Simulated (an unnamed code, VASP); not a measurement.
# Cross-check of Si27AsC26 (As_C) between VASP and the unnamed code, part 2 of 2

Wanted: the spread between two codes on one cell, functional and k mesh. The structure shown is the start of the unnamed-code relaxation below; VASP solves that cell, so the two are compared at the walk's first step.

VASP 6.6.1 and the unnamed code.

So far: The starting structure; the unnamed code: relaxation, r2SCAN.

## Step 3: VASP: single point, r2SCAN, start cell

Level of this step: r2SCAN; plane waves and PAW (Si, C, As) (VASP).

The same cell, functional and mesh now go to VASP, with its own data sets.

Lines of VASP's logs that name or quote its potential files are left out.

INCAR

```
SYSTEM = Si27AsC26
PREC = Accurate
ENCUT = 580
EDIFF = 1E-06
NELM = 120
ISMEAR = 0
SIGMA = 0.01
LREAL = Auto
ALGO = Normal
METAGGA = R2SCAN
LASPH = .TRUE.
NELECT = 218
NBANDS = 152
LORBIT = 11
LWAVE = .FALSE.
LCHARG = .FALSE.
ISIF = 2
ISYM = 0
GGA_COMPAT = .FALSE.
EFERMI = MIDGAP
LMIXTAU = .TRUE.
KPAR = 4
```

POSCAR

```
Si27AsC26
1.0
    0.0000000000      6.5348887282      6.5348887282
    6.5348887282      0.0000000000      6.5348887282
    6.5348887282      6.5348887282      0.0000000000
Si C As
27 26 1
Direct
    0.9957713894      0.0011945881      0.9973558081
    0.9988150525      0.9962806559      0.3397400617
    0.9990014367      0.0064483883      0.6631960666
    0.0015395059      0.3307859690      0.9955453717
    0.9979835923      0.3388449432      0.3345848860
    0.9976652242      0.3283040598      0.6697643498
    0.9972198455      0.6634169579      0.0063370628
    0.0039576037      0.6658055984      0.3361061820
    0.9972615448      0.6684794006      0.6719940741
    0.3334331449      0.9949462797      0.9992582123
    0.3352324869      0.9959156152      0.3386605483
    0.3381772960      0.0000583024      0.6608201271
    0.3367918096      0.3339400395      0.0023233754
    0.3302641544      0.3345473184      0.3294688846
    0.3313422141      0.3292861730      0.6728455040
    0.3346972827      0.6719324051      0.9948175858
    0.3380964989      0.6629816023      0.3295009433
    0.3373380316      0.6678255256      0.6678151200
    0.6637354024      0.0061788351      0.9965737749
    0.6618488363      0.0054321506      0.3313478760
    0.6717776970      0.9970500645      0.6623164800
    0.6709339948      0.3355726610      0.9994064168
    0.6707541142      0.3272645624      0.3355572820
    0.6646486544      0.3295494521      0.6661528881
    0.6705436285      0.6603702342      0.0005248750
    0.6606430774      0.6680898760      0.3378302358
    0.6645411545      0.6635235396      0.6731910340
    0.0782533600      0.0881532990      0.0856394077
    0.0885966883      0.0793284357      0.4133910480
    0.0796446614      0.0885574375      0.7463631292
    0.0813654252      0.4113626279      0.0871889368
    0.0789859662      0.4220482727      0.4184018449
    0.0788829040      0.4199568063      0.7542705324
    0.0836073149      0.7556703267      0.0824403479
    0.0818110334      0.7455462828      0.4166107662
    0.0790256761      0.7506345102      0.7558886165
    0.4196517514      0.0782753190      0.0810608293
    0.4204689803      0.0863766811      0.4156303363
    0.4162031081      0.0848487286      0.7547407776
    0.4215181948      0.4164640919      0.0775334548
    0.4105036997      0.4197099773      0.7497665536
    0.4138526473      0.7452936389      0.0874059259
    0.4123060257      0.7550079588      0.4190111131
    0.4189512039      0.7443910221      0.7488042572
    0.7531566649      0.0775624530      0.0822055313
    0.7502260106      0.0835630908      0.4110381388
    0.7485583464      0.0814158469      0.7468244224
    0.7534997465      0.4123956982      0.0799937109
    0.7535061735      0.4156395178      0.4200163330
    0.7543253152      0.4156496175      0.7442637820
    0.7472176961      0.7470068280      0.0826740167
    0.7437645386      0.7534289725      0.4194779152
    0.7468644384      0.7464401006      0.7507379550
    0.4215168176      0.4192941325      0.4132069592
```

KPOINTS

```
Points of the shifted mesh
8
Reciprocal
 0.2500000000  0.2500000000  0.2500000000 1
 0.2500000000  0.2500000000  0.7500000000 1
 0.2500000000  0.7500000000  0.2500000000 1
 0.2500000000  0.7500000000  0.7500000000 1
 0.7500000000  0.2500000000  0.2500000000 1
 0.7500000000  0.2500000000  0.7500000000 1
 0.7500000000  0.7500000000  0.2500000000 1
 0.7500000000  0.7500000000  0.7500000000 1
```

The projector-augmented-wave data sets are Si, C and As (PBE family, release 64).

Started as:

```bash
> mpirun -np 8 vasp_std
```

Numbers of over 12 decimals in the logs are rounded to 6 here.

What it wrote:

```text
[banner, memory and clock lines left out]
running    8 mpi-ranks, on    1 nodes
[...]
|                                                                             |
|           W    W    AA    RRRRR   N    N  II  N    N   GGGG   !!!           |
|           W    W   A  A   R    R  NN   N  II  NN   N  G    G  !!!           |
|           W    W  A    A  R    R  N N  N  II  N N  N  G       !!!           |
|           W WW W  AAAAAA  RRRRR   N  N N  II  N  N N  G  GGG   !            |
|           WW  WW  A    A  R   R   N   NN  II  N   NN  G    G                |
|           W    W  A    A  R    R  N    N  II  N    N   GGGG   !!!           |
|                                                                             |
|     For optimal performance we recommend to set                             |
|       NCORE = 2 up to number-of-cores-per-socket                            |
|     NCORE specifies how many cores store one orbital (NPAR=cpu/NCORE).      |
|     This setting can greatly improve the performance of VASP for DFT.       |
[...]
DAV:   5    -0.584919177391E+03   -0.36931E-01   -0.36889E-01  2992   0.139E+00BRMIX: very serious problems
 the old and the new charge density differ
 old charge density:   217.00000 new  218.00000
BRMIX: very serious problems
 the old and the new charge density differ
 old charge density:   217.00000 new  218.00000
BRMIX: very serious problems
 the old and the new charge density differ
 old charge density:   217.00000 new  218.00000
BRMIX: very serious problems
 the old and the new charge density differ
 old charge density:   217.00000 new  218.00000
    0.483E+01
DAV:   6    -0.524077867864E+03    0.60841E+02   -0.14163E+02  2792   0.232E+01    0.280E+01
DAV:   7    -0.497184292183E+03    0.26894E+02   -0.11423E+01  2848   0.830E+00    0.112E+01
DAV:   8    -0.500830808486E+03   -0.36465E+01   -0.12973E+01  2720   0.867E+00    0.604E+00
DAV:   9    -0.503124965927E+03   -0.22942E+01   -0.29949E+00  2736   0.497E+00    0.235E+00
[...]
DAV:  23    -0.504388175979E+03   -0.27205E-05   -0.11206E-05  2880   0.786E-03    0.215E-02
DAV:  24    -0.504388177479E+03   -0.14994E-05   -0.94292E-07  1608   0.246E-03    0.163E-02
DAV:  25    -0.504388178363E+03   -0.88420E-06   -0.32194E-07  1408   0.133E-03
   1 F= -.50438818E+03 E0= -.50438818E+03  d E =-.385715E-16
```

OUTCAR, selected parts (step 3):

```text
  Total       44.9772577     45.7981415     43.9562960     -6.6958418     -2.0733567      1.5646363
  in kB      129.1097286    131.4661214    126.1790009    -19.2207875     -5.9516862      4.4913758
  external PRESSURE =     128.9182837 kB  Pullay stress =       0.0000000 kB

 POSITION                                       TOTAL-FORCE (eV/Angst)
 -----------------------------------------------------------------------------------
      6.52542     13.02486      6.51506         0.364566      1.055309      0.795732
      8.73075      8.74731     13.03773        -1.000846     -0.732633      0.610701
      4.37605     10.86228      6.57050        -0.857324      0.347873     -1.004375
      8.66743      6.51584      2.17171         1.087649      0.954230      0.050351
      4.40079      8.70819      8.73603        -1.226134      0.283846     -0.385184
      6.52227     10.89647      8.66506         0.760366     -0.258445      1.671438
      4.37677      6.55813     10.85208        -0.061497     -0.135326      0.327842
      6.54738      2.22228      4.37683         0.067691     -2.213485     -0.663523
      8.75985     10.90840     10.88543        -0.517733     -0.318049      0.089760
     13.03190      8.70899      8.68081         1.360467      0.182398     -0.114243
      8.72131      4.40382      8.69890        -0.290375     -1.381381      0.888492
      4.31877      6.52834      2.21033         1.132653      0.342724     -0.712102
      2.19744      2.21608      4.38316        -0.920581     -1.062915     -1.414050
      4.33927      4.31128      4.34447        -5.022288     -5.629980     -5.462825
[...]
-----------------------------------------------------------------------------------
    total drift:                                0.004387     -0.029293     -0.006226

  FREE ENERGIE OF THE ION-ELECTRON SYSTEM (eV)
  ---------------------------------------------------
  free  energy   TOTEN  =      -504.3881783629 eV

  energy  without entropy=     -504.3881783629  energy(sigma->0) =     -504.38817836

[... 1 further part left out ...]
```

The cell is charged against a uniform background.

The run ends at a pressure of 12.89 GPa, with forces up to 16 eV/Å.

## Step 4: Comparison

Known differences besides the potentials themselves: VASP keeps PBE cores, the unnamed code makes them for the functional; fixed occupations in the unnamed code, narrow Gaussian smearing in VASP; the cutoff is 500 eV in the unnamed code and 580 eV in VASP (PREC = Accurate, projectors in real space). Total energies have different zeros and are not compared.

Forces on 7 of the 54 atoms, those with the largest forces and the largest differences (eV/Å; atoms numbered as in POSCAR):

```
atom         unnamed x, y, z            VASP x, y, z
 Si8   0.069, -2.226, -0.667   0.068, -2.213, -0.664
Si14  -4.960, -5.573, -5.398  -5.022, -5.630, -5.463
Si15    5.929, 4.775, -5.688    5.982, 4.837, -5.753
Si17    9.980, -8.964, 8.344   10.047, -9.028, 8.407
Si18  -0.026, -1.532, -1.692  -0.021, -1.524, -1.685
Si23    -7.200, 7.256, 8.189    -7.271, 7.324, 8.245
As54   -1.059, 1.579, -4.841   -1.053, 1.578, -4.830
```

The forces differ by 18 meV/Å r.m.s., which is 0.8 % of the r.m.s. force of 2.128 eV/Å (both taken over all components). The cell carries a charge of -1 e against a uniform background, so its pressure also hangs on how the neutralising background is counted, and in a defect's cell a gap may be the spacing between its levels.

## Step 5: Summary of results

| Item | Value |
| --- | --- |
| r.m.s. force difference (single point, r2SCAN, start cell) | 0.84 % of the r.m.s. force |

What this shows: The r.m.s. force difference is 0.84 % of the r.m.s. force (single point, r2SCAN, start cell), within the 3 % picked in this series as the mark of a large difference. The data sets hold unlike numbers of valence electrons (228 in the unnamed code and 218 in VASP), so part of the differences may come from the potentials. VASP runs on this material, other cells and data sets included, that failed, so that no pair exists: single point, r2SCAN (timeout). Such differences can come from data sets, numerical settings and the points named under the comparisons, not from the functional's error against experiment.

[Lines on the potential files, build, host, timing and source positions are cut from VASP's logs without a mark.]

[Logs are printed without paths, hosts, clocks, repeated set-up lines and the standing remarks that a program may print on its own settings, such as how far it seeks lower states.]

[Hosts, paths, dates, database ids (printed as entryN), source tags and the programs' standing remarks are cut or masked in the printed files.]

[VASP runs that did not converge can be left out without a line of their own.]
